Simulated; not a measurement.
**Ba2ZrTiO6 (tetragonal BaTiO3 sites, Pmm2): zone-centre phonons and dielectric response**

Perturbation theory with PBEsol on the PBEsol cell, ground state and force constants on a 6×4×6 mesh. These are computed values for a spin-unpolarised cell that may be hypothetical; none is a measurement.

Space group Pmm2 (No. 25), orthorhombic; conventional cell a = 4.091 Å, b = 8.085 Å, c = 4.149 Å, 13.72 Å³ an atom. Ba is surrounded by 12 O at 2.80–3.00 Å; Ti is surrounded by 6 O at 1.82–2.33 Å; O is surrounded by 2 Ti at 2.05 Å and 4 Ba at 2.80–2.89 Å; O is surrounded by 1 Ti at 1.94 Å and 1 Zr at 2.12 Å and 4 Ba at 2.84–2.99 Å; O is surrounded by 2 Ti at 1.82–2.33 Å and 4 Ba at 2.83 Å; Zr is surrounded by 6 O at 2.05–2.12 Å; O is surrounded by 2 Zr at 2.05 Å and 4 Ba at 2.90–3.00 Å; O is surrounded by 2 Zr at 2.06–2.09 Å and 4 Ba at 2.93 Å.

```xyz
10
Lattice="4.0911 0.0000 0.0000 0.0000 8.0851 0.0000 0.0000 0.0000 4.1491" Properties=species:S:1:pos:R:3 pbc="T T T"
Ba    2.0456    1.9459    1.7240
Ti    0.0000    0.0000    3.7040
O     2.0456    0.0000    3.8642
O     0.0000    1.9285    3.9072
O     0.0000    0.0000    1.8850
Ba    2.0456    6.1391    1.7240
Zr    0.0000    4.0425    3.8396
O     2.0456    4.0425    3.8662
O     0.0000    6.1566    3.9072
O     0.0000    4.0425    1.7839
```

Optical modes without the longitudinal term (negative means imaginary):

| ω (cm⁻¹) | degeneracy | IR intensity, summed over the level ((D/Å)²/amu) |
| --- | --- | --- |
| -228 | 1 | 72.89 |
| 87 | 1 | 0.06 |
| 91 | 1 | 0.00 |
| 108 | 1 | 57.68 |
| 117 | 1 | 13.41 |
| 129 | 1 | 2.77 |
| 138 | 1 | 2.73 |
| 149 | 1 | 5.45 |
| 152 | 1 | 11.46 |
| 156 | 1 | 9.06 |
| 167 | 1 | 8.19 |
| 180 | 1 | 21.15 |
| 204 | 1 | 14.38 |
| 250 | 1 | 7.43 |
| 251 | 1 | 0.06 |
| 256 | 1 | 1.19 |
| 279 | 1 | 0.65 |
| 293 | 1 | 0.00 |
| 308 | 1 | 0.07 |
| 346 | 1 | 25.62 |
| 416 | 1 | 0.00 |
| 478 | 1 | 9.45 |
| 494 | 1 | 31.54 |
| 518 | 1 | 9.71 |
| 537 | 1 | 33.89 |
| 557 | 1 | 30.07 |
| 706 | 1 | 0.02 |

One optical level at Γ is imaginary (228i cm⁻¹, printed negative), so this structure is unstable at this level. Of the real levels 23 are infrared active, the strongest at 108 cm⁻¹.

ε∞: 5.50, 5.48 and 5.14 along x, y and z. Born charges, averaged over directions: Ba +2.77, Ti +5.89, O -3.08 to -2.66, Zr +6.40 e. The program notes that the ground state's band table doesn't vouch for all the bands that the response reads.

For comparison, on the r2SCAN cell the mean ε∞ is 4.85 with r2SCAN (ground state on 6×4×6; least gap 2.83 eV).

Spin-orbit coupling is left out.

Time and hardware: 7 timed runs behind this took 29 s to 2.7 min of wall time each (median 1.9 min), on 2 threads of AMD EPYC 7R13 (Zen 3), plus one NVIDIA H100 GPU for 2 of the runs. Among them: PBE band structure (10 atoms), 29 s on 2 threads; r2SCAN single point (10 atoms), 37 s on 2 threads; PBEsol phonon run, 85 s on one NVIDIA H100 GPU, with 2 threads; PBEsol relaxation (10 atoms), 2.6 min on 2 threads; r2SCAN relaxation (10 atoms), 2.6 min on 2 threads; PBE relaxation (10 atoms), 2.7 min on 2 threads. Launch command of the longest: `dft run input.yaml --threads 2 --pin off --max-ram 29491MiB --backend cpu --events-out ev --progress --plain --runs-dir out`. The times give a sense of scale, and aren't a controlled comparison. The hosts were shared with other jobs. The program was a development build.
